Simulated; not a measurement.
Theory: DFT PBE, scalar-relativistic, plane waves, PAW. Each cell gets a short relaxation within its symmetry: 420 eV, a coarse mesh through Γ, smearing of 0.2 eV, at most 16 steps to 0.08 eV/Å and 0.8 GPa. No spin polarisation. Energies are free energies per atom, good to about 0.1 eV/atom between metallic cells, end volumes are rough, and groups of ends are read at 0.1 Å.

Two trial cells of BaNaH3Pd, not yet relaxed:

A.

```
Na Ba H Pd
1.0
    -2.21595    2.61842    3.93960
     2.21595   -2.61842    3.93960
     2.21595    2.61842   -3.93960
Na Ba H Pd
1 1 3 1
Direct
  0.00000 0.00000 0.00000
  0.50000 0.00000 0.50000
  0.76235 0.76235 0.00000
  0.23765 0.23765 0.00000
  0.50000 0.50000 0.00000
  0.00000 0.50000 0.50000
```

B.

```
Na Ba H Pd
1.0
     5.64619    0.00000    0.00000
     0.00000    5.64619    0.00000
     0.00000    0.00000    7.29577
Na Ba H Pd
2 2 6 2
Direct
  0.50000 0.50000 0.50000
  0.00000 0.00000 0.50000
  0.50000 0.50000 0.00000
  0.00000 0.00000 0.00000
  0.25000 0.75000 0.50000
  0.75000 0.25000 0.50000
  0.75000 0.75000 0.50000
  0.25000 0.25000 0.50000
  0.50000 0.00000 0.17778
  0.00000 0.50000 0.82222
  0.50000 0.00000 0.87157
  0.00000 0.50000 0.12843
```

Task: Compare their energies before and after the relaxation.

Result: As given, B is lower by 0.39 eV/atom. Relaxed, B is lower by 0.16 eV/atom, so the order holds. A goes from Immm at 15.2 Å³/atom to Immm at 20.1 Å³/atom and gains 0.71 eV/atom. B goes from P4/nmm at 19.4 Å³/atom to P4/nmm at 16.3 Å³/atom and gains 0.48 eV/atom. The closest pair in A goes from Na–H at 1.87 Å to H–H at 1.01 Å. The closest pair in B goes from Na–H at 2.00 Å to H–Pd at 1.72 Å. At the end: counting H atoms around Ba, Na and Pd (those within 1.25 times the shortest such distance or 1.15 times the sum of covalent radii, 1.27 where that leaves under three; a plus sign parts nearer from farther groups; the shortest distance is added where it exceeds 1.18 times the sum of covalent radii), A has Ba 6, Na 2, Pd 10+4 from 3.4 Å and B has Ba 4, Na 4, Pd 1+4. The lowest end among all the guesses of this search lies 0.28 eV/atom under the better of the two.

With hydrogen, zero-point motion can shift such differences by 10 meV/atom or more.

Timing: of two of the runs behind this (PBE cell relaxation; inputs of 6 to 12 atoms), the shorter took 81 s of wall time and the longer 2.1 min, on one thread of Intel Xeon Platinum 8488C (Sapphire Rapids). Launch command: `dft run input.yaml --threads 1 --pin off --max-ram 2560MiB --backend cpu --events-out ev --progress --plain --runs-dir out`. The hosts were shared with other jobs. The program was a development build.
